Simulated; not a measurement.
Theory: DFT PBE, scalar-relativistic, plane waves, PAW. Settings: cutoff 420 eV, Γ-centred meshes spaced at most about 0.3 Å⁻¹ (2π included), Gaussian smearing. No spin polarisation.

Each guess is relaxed in cell and atoms at zero pressure, on a coarse mesh first where it starts far from rest and then on a converged one. The steps can't lower the symmetry of the start, but it can rise. Energies are static (0 K, no zero-point motion).

Two unrelaxed guesses for Sn2PbO3:

A.

```yaml
crystal:
  lattice:
    - [3.90347, 0.00000, 0.00000]
    - [0.00000, 3.90347, 0.00000]
    - [0.00000, 0.00000, 15.00587]
  atoms:
    - { symbol: Sn, position: [0.00000, 0.50000, 0.91179] }
    - { symbol: Sn, position: [0.00000, 0.50000, 0.57846] }
    - { symbol: Sn, position: [0.50000, 0.00000, 0.08821] }
    - { symbol: Sn, position: [0.50000, 0.00000, 0.42154] }
    - { symbol: Pb, position: [0.00000, 0.50000, 0.24512] }
    - { symbol: Pb, position: [0.50000, 0.00000, 0.75488] }
    - { symbol: O, position: [0.50000, 0.50000, 0.83333] }
    - { symbol: O, position: [0.50000, 0.50000, 0.16667] }
    - { symbol: O, position: [0.50000, 0.50000, 0.50000] }
    - { symbol: O, position: [0.00000, 0.00000, 0.83333] }
    - { symbol: O, position: [0.00000, 0.00000, 0.16667] }
    - { symbol: O, position: [0.00000, 0.00000, 0.50000] }
```

B.

```yaml
crystal:
  lattice:
    - [3.91312, 0.00000, 0.00000]
    - [0.00000, 3.91312, 0.00000]
    - [0.00000, 0.00000, 14.93201]
  atoms:
    - { symbol: Sn, position: [0.00000, 0.00000, 0.07950] }
    - { symbol: Sn, position: [0.50000, 0.50000, 0.25383] }
    - { symbol: Sn, position: [0.50000, 0.50000, 0.58717] }
    - { symbol: Sn, position: [0.50000, 0.50000, 0.92050] }
    - { symbol: Pb, position: [0.00000, 0.00000, 0.41283] }
    - { symbol: Pb, position: [0.00000, 0.00000, 0.74617] }
    - { symbol: O, position: [0.00000, 0.50000, 0.00000] }
    - { symbol: O, position: [0.00000, 0.50000, 0.33333] }
    - { symbol: O, position: [0.00000, 0.50000, 0.66667] }
    - { symbol: O, position: [0.50000, 0.00000, 0.00000] }
    - { symbol: O, position: [0.50000, 0.00000, 0.33333] }
    - { symbol: O, position: [0.50000, 0.00000, 0.66667] }
```

Question: Where do they end, and which end is lower?

Answer: B ends lower, by 12 meV/atom. A: P4/nmm at 19.1 Å³/atom → P4/nmm at 20.4 Å³/atom; B: P4mm at 19.1 Å³/atom → P4mm at 20.1 Å³/atom. Counting O atoms around Pb and Sn (those within 1.25 times the shortest such distance or 1.15 times the sum of covalent radii, 1.27 where that leaves under three), the end of A and the end of B both have Sn 4, Pb 4. End of A. Conventional cell: a = 3.924 Å, c = 15.903 Å. Sn on its first site is surrounded by 4 O at 2.27 Å; Pb is surrounded by 4 O at 2.32 Å; O on a site of symmetry 2mm has 2 Sn at 2.27 Å, 2 Pb at 2.32 Å and 4 O at 2.77 Å; 2 more sites not described. End of B. Conventional cell: a = 3.920 Å, c = 15.661 Å. Sn on its first site has 4 O at 2.29 Å; around Pb on its first site lie 4 O at 2.35 Å; O on its first site has 4 Sn at 2.24–2.29 Å and 4 O at 2.77 Å; 6 more sites not described.

Cells without such a test can be saddle points. Shaken at random and relaxed again, the end of A came back. Neither end is the lowest form computed: that has space group Pmmn (No. 59) and lies 14 meV/atom below the better end. No dispersion correction is applied, so the spacing and binding between layers, chains or molecules are poorly described (P4mm, P4/nmm), and this can change margins and order among such cells. Spin–orbit coupling, which can matter for Pb, is left out. Some types were kept out of the candidates beforehand, so the set may lack a known form.
